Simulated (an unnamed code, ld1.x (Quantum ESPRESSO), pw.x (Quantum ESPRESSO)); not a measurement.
# From atom to crystal: TM potential for iridium (Ir)

ld1.x (Quantum ESPRESSO) 7.5 input, shortened:

```
&input
   title='Ir', zed=77., rel=1, dft='PBE', iswitch=3,
   config='[Xe] 4f14 5d7 5f-2 6s2 6p0'
 /
 &inputp
   pseudotype=2, tm=.true., lloc=0,
   nlcc=.false.
 /
4
6P  2  1   0.00   0.00  2.35  2.35  0.0
5D  3  2   7.00   0.00  2.00  2.00  0.0
5F  4  3  -2.00   0.35  1.85  1.85  0.0
6S  1  0   2.00   0.00  2.20  2.20  0.0
 &test
   configts(1)='5d7 6s2 6p0'
 /
```

Crystal test: diamond Ir in pw.x 7.5, no spin, 8³ k-points, Fermi–Dirac smearing 0.01 Ry, cutoffs 55/220 Ry. The reference is all-electron LAPW (unnamed code) with the same functional, mesh and smearing; V0 and B0 come from Birch–Murnaghan fits to the pressures at five volumes. Errors are pseudo minus all-electron; Δ is the rms difference of the E(V) curves that follow from these fits, minima aligned, over ±6 % about the mean V0. Mesh and smearing are coarse, so the numbers serve the comparison and aren't converged zero-temperature values; the lattice is a test structure that the element need not adopt.

All-electron: a0 = 5.571 Å (V0 = 21.61 Å³/atom), B0 = 182.3 GPa.

Problem. How far does the potential miss the all-electron equation of state?

Solution. mean pressure error (GPa): +1.56; a0 (Å): 5.587; a0 error (%): +0.29; B0 error (%): -3.0; Δ (meV/atom): 7.3.

```
V (Å³/atom)  P all-electron (GPa)  P pseudo (GPa)
     20.480                 11.23           12.88
     21.019                  5.43            7.06
     21.558                  0.45            2.03
     22.097                 -3.84           -2.32
     22.636                 -7.51           -6.07
```

Problem. At the middle volume, how do free energy and pressure move when the wave cutoff is lowered (ecutrho kept at four times it)?

Solution.

| cutoff (Ry) | shift of F (meV/atom) | shift of P (GPa) |
| --- | --- | --- |
| 25 | +3735.2 | -115.69 |
| 33 | +442.9 | -21.80 |
| 44 | +7.2 | -0.40 |

The run at the middle volume (29 k-points, 8 iterations) took about 16 s on one core of a shared host (Neoverse-V1, 32 threads, 247 GiB, load 45).
